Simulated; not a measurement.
# NbTe2: one run, from forces to fields

One self-consistent run on NbTe2 (a known structure type filled with other elements, at an estimated volume), nothing relaxed, to see gap or metal, charges, bonding, and the stress on the cell.

Method: DFT, PBE, no spin polarisation, plane waves, PAW.

## 1. The structure

Symmetry: P6_3/mmc, No. 194, hexagonal system. Conventional cell: a = 3.589 Å, b = 3.589 Å, c = 14.244 Å, α = 90.00°, β = 90.00°, γ = 120.00°. Around Nb (site symmetry -6m2) lie 6 Te at 2.73 Å. Around Te (site symmetry 3m) lie 3 Nb at 2.73 Å.

Its coordinates follow in the input file.

Its first density is an earlier solution for the same cell, read from a checkpoint.

## 2. The calculation

Contents of input.yaml:

```yaml
crystal:
  lattice:
    - [1.794738, 3.108573, 0.0]
    - [-1.794738, 3.108573, 0.0]
    - [0.0, 0.0, 14.243658]
  atoms:
    - { symbol: Nb, position: [0.3333, 0.3334, 0.25] }
    - { symbol: Nb, position: [0.6666, 0.6667, 0.75] }
    - { symbol: Te, position: [0.3333, 0.3334, 0.625] }
    - { symbol: Te, position: [0.6666, 0.6667, 0.125] }
    - { symbol: Te, position: [0.3333, 0.3334, 0.875] }
    - { symbol: Te, position: [0.6667, 0.6667, 0.375] }
  symmetry: { tolerance: 0.0003 }
kpoints:
  mp_grid: { grid: [11, 11, 3], shift: [0, 0, 0] }
  band_path:
    path:
      - [0.0, 0.0, 0.0]
      - [0.49999991, -3.5e-07, 0.0]
      - [0.66666631, 0.3333328, 0.0]
      - [0.0, 0.0, 0.0]
      - [0.0, 0.0, 0.5]
      - [0.49999991, -3.5e-07, 0.5]
      - [0.66666631, 0.3333328, 0.5]
      - [0.0, 0.0, 0.5]
      - [0.49999991, -3.5e-07, 0.5]
      - [0.49999991, -3.5e-07, 0.0]
      - [0.66666631, 0.3333328, 0.5]
    npoints: 6
magnetization:
  spin_polarized: false
scf:
  occupations: { method: fermi_dirac }
  lower_state_search: "off"
  max_iter: 200
hamiltonian:
  pseudopotentials: { kind: paw }
  xc: pbe
basis:
  ecutwfc: 420
  fft_grid_basis: typed
output:
  forces: true
  stress: true
  eigenvalues: true
  bader: true
  populations: true
  elf: true
  write_potential: true
  volumetric_format: npy
  dos:
    e_range: [-12, 8]
    de: 0.05
    projected: { site_lists: { Nb: [Nb], Te: [Te] } }
checkpoint:
  read: saved_state
```

**Question.** What will these runs give? Wanted: largest force; pressure; character; Bader charges.

As calculated:

| quantity | value |
| --- | --- |
| largest force | 1.285 eV/Å on Te |
| pressure | 8.0 GPa |
| formation energy (elements from separate runs) | -0.38 eV/atom |
| character | metal |
| density of states, mean within 0.25 eV of the Fermi level | 6 per eV per cell |
| Bader charges | Nb +1.04, Te -0.52 e |

What this shows: Bands cross the Fermi level: a metal; within 0.25 eV of the Fermi level the density of states averages 6 per eV per cell, mostly Nb d (63 %) and Te p (32 %). The pressure of 8.0 GPa says the cell is too small, and unequal principal stresses would change its shape. By Bader's partition Nb gives up most (+1.04 e) and Te takes most (-0.52 e). Set against separate runs on the elements (Nb bcc, Te trigonal tellurium), it forms at -0.38 eV per atom, so it is bound against them, though other compounds may compete.

Time and hardware: the run behind this (6 atoms in its input) took 66 s (wall time) on one thread (processor not recorded). The program was a development build.
